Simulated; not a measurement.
## Structure search for Al2BAs3

Computed with an electronic-structure code, DFT PBE, scalar-relativistic, plane waves, PAW. Settings: cutoff 420 eV, Γ-centred meshes spaced at most about 0.3 Å⁻¹, and about 0.25 Å⁻¹ or finer for metals (2π included), Gaussian smearing. No spin polarisation.

Formation energies are uncorrected and refer to the elements' standard structures at the same level.

All energies are static (0 K, no zero-point motion). The comparison covers the computed candidates alone. No dispersion correction is applied, so the spacing and binding between layers, chains or molecules are poorly described (P-4m2), and this can change margins and order among such cells. Kohn–Sham gaps at this level usually fall short of measured ones. The reference form of As is held partly by dispersion forces, which this level lacks.

Invented guesses were relaxed alike, and ends that match in structure were merged. ΔE counts from the first row. Coordination counts As atoms around Al and B (those within 1.25 times the shortest such distance or 1.15 times the sum of covalent radii, 1.27 where that leaves under three; a plus sign parts nearer from farther groups; the shortest distance is added where it exceeds 1.18 times the sum of covalent radii; a slash parts the counts of unlike sites). The ends were matched against large subsets of the Crystallography Open Database and the Materials Project, so a missing match doesn't prove that a structure is unreported.

| # | reached from | type and space group | atoms | Å³/atom | coordination | ΔE (meV/atom) | gap on mesh (eV) | in databases |
| --- | --- | --- | --- | --- | --- | --- | --- | --- |
| 1 | Al and B ordered on zinc blende sites | I-4m2 (No. 119) | 6 | 20.1 | Al 4, B 4 | 0 | 0.84 | no match |
| 2 | Al and B ordered on zinc blende sites | P3m1 (No. 156) | 6 | 20.3 | Al 4, B 1+3 | 18 | 0.34 | no match |
| 3 | Al and B ordered on wurtzite sites | P6_3mc (No. 186) | 12 | 20.3 | Al 4, B 1+3 | 30 | 0.19 | no match |
| 4 | AlSi3W2 type (P4mm) | P4mm (No. 99) | 6 | 17.4 | Al 4/6, B 1+4 | 348 | 0.00 | no match |
| 5 | Hf2SiAs3 type (P-4m2) | P-4m2 (No. 115) | 6 | 16.1 | Al 6, B 4 | 574 | 0.00 | no match |
| 6 | Lu2AlCo3 type (R-3m) | R-3m (No. 166) | 6 | 17.6 | Al 3, B 6 | 677 | 0.00 | no match |
| 7 | random cell | I4/mmm (No. 139) | 6 | 20.9 | Al 2, B 4 from 2.4 Å | 1034 | 0.00 | no match |
| 8 | CeB2Ir3 type (P6/mmm) | P6/mmm (No. 191) | 6 | 20.9 | Al 6, B 12 from 3.6 Å | 1096 | 0.00 | no match |
| 9 | random cell | P6/mmm (No. 191) | 6 | 26.5 | Al 1, B 6 from 2.7 Å | 1105 | 0.00 | no match |

The lowest: Space group I-4m2 (No. 119), tetragonal, a = 3.799 Å, c = 16.744 Å. Al is surrounded by 4 As at 2.43–2.44 Å; B has 4 As at 2.22 Å; As on a site of symmetry 2mm has 2 B at 2.22 Å and 2 Al at 2.44 Å; around As on a site of symmetry -4m2 lie 4 Al at 2.43 Å. Its energy over the elements is −0.152 eV/atom. Whether it is stable depends on the other phases of the system, which aren't compared here. An observed structure of this formula, if there is one, may be missing.

```yaml
crystal:
  lattice:
    - [-1.89933, 1.89933, 8.37190]
    - [1.89933, -1.89933, 8.37190]
    - [1.89933, 1.89933, -8.37190]
  atoms:
    - { symbol: Al, position: [0.34017, 0.34017, 0.00000] }
    - { symbol: Al, position: [0.65983, 0.65983, 0.00000] }
    - { symbol: B, position: [0.00000, 0.00000, 0.00000] }
    - { symbol: As, position: [0.43187, 0.93187, 0.50000] }
    - { symbol: As, position: [0.75000, 0.25000, 0.50000] }
    - { symbol: As, position: [0.06813, 0.56813, 0.50000] }
```

The second: Space group P3m1 (No. 156), trigonal, a = 3.839 Å, c = 9.563 Å. Al on its first site has 4 As at 2.41–2.49 Å; around Al on its second site lie 4 As at 2.41–2.46 Å; around B lie 1 As at 2.08 Å and 3 As at 2.31 Å; As on its first site is surrounded by 3 B at 2.31 Å and 1 Al at 2.49 Å; 2 more sites not described. Counting As atoms around Al and B, the first has Al 4, B 4 and the second has Al 4, B 1+3. Shaken at random and relaxed again, row 1 came back. Shaken at random and relaxed again, row 2 came back. Cells without such a test can be saddle points.

```yaml
crystal:
  lattice:
    - [3.83889, 0.00000, 0.00000]
    - [-1.91944, 3.32458, 0.00000]
    - [0.00000, 0.00000, 9.56348]
  atoms:
    - { symbol: Al, position: [0.33333, 0.66667, 0.98846] }
    - { symbol: Al, position: [0.66667, 0.33333, 0.34384] }
    - { symbol: B, position: [0.00000, 0.00000, 0.66016] }
    - { symbol: As, position: [0.33333, 0.66667, 0.72852] }
    - { symbol: As, position: [0.00000, 0.00000, 0.44222] }
    - { symbol: As, position: [0.66667, 0.33333, 0.08680] }
```

Some candidate types were left out of the draw beforehand, so a known form may be missing.
